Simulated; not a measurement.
Below is a relaxed structure of Hf2SnSe6. The cell was found from a structure generator's guess, not taken from experiment.

Computed with an electronic-structure code, DFT PBE, scalar-relativistic, plane waves, PAW. Cutoff 420 eV, Γ-centred mesh, Gaussian smearing, no spin polarisation.

```cif
data_structure
_symmetry_space_group_name_H-M 'P 1'
_symmetry_Int_Tables_number 1
_cell_length_a 6.6105
_cell_length_b 6.6105
_cell_length_c 7.2051
_cell_angle_alpha 90.000
_cell_angle_beta 90.000
_cell_angle_gamma 120.000
_cell_volume 272.67
loop_
_atom_site_label
_atom_site_type_symbol
_atom_site_fract_x
_atom_site_fract_y
_atom_site_fract_z
_atom_site_occupancy
Hf1 Hf 0.66667 0.33333 0.00000 1
Hf2 Hf 0.33333 0.66667 0.00000 1
Sn1 Sn 0.00000 0.00000 0.00000 1
Se1 Se 0.66043 0.66043 0.22025 1
Se2 Se 0.33957 0.00000 0.22025 1
Se3 Se 0.00000 0.33957 0.22025 1
Se4 Se 0.00000 0.66043 0.77975 1
Se5 Se 0.66043 0.00000 0.77975 1
Se6 Se 0.33957 0.33957 0.77975 1
```

The zero of energy is the elements' standard structures at the same level; no fitted shifts are applied. The references include grey tin.

Problem. Find its symmetry and describe it.

Solution. P-31m (No. 162), with Hf and Sn ordered on cadmium iodide sites. Conventional cell: a = 6.611 Å, c = 7.205 Å. Hf has 6 Se at 2.70 Å; Sn is surrounded by 6 Se at 2.75 Å; around Se lie 2 Hf at 2.70 Å and 1 Sn at 2.75 Å.

Problem. How far does it lie from the elements in energy?

Solution. −0.958 eV/atom.

Problem. Is it a metal?

Solution. No, the gap on the 6×6×6 mesh is 0.15 eV.

The last run used a 6×6×6 mesh for its 9-atom cell and Gaussian smearing of 0.01 eV. No dispersion correction is applied, so the spacing and binding between layers, chains or molecules are poorly described. Spin–orbit coupling, which can matter for Hf, is left out. Kohn–Sham gaps at this level usually fall short of measured ones. The reference form of Se is held partly by dispersion forces, which this level lacks. Small gaps are read on the mesh alone, and bands can cross between its points. Symmetry constrained the relaxation, so the result can be a saddle point. Another cell of Hf2SnSe6 relaxed alike, in P-3m1, lies 48 meV/atom lower, so this cell isn't the stable form at this level.

Wall-clock times with 9 atoms in the input, where recorded: PBE single point, 6.2 s; PBE cell relaxation (3 runs), 54 s to 6.5 min each. They ran on one thread of Intel Xeon 6975P-C (Granite Rapids). Launch command: `dft run input.yaml --threads 1 --pin off --max-ram 2560MiB --backend cpu --events-out ev --progress --plain --runs-dir out`. Each time covers all that its run computed. The hosts were shared, so the times are rough. The program was a development build.
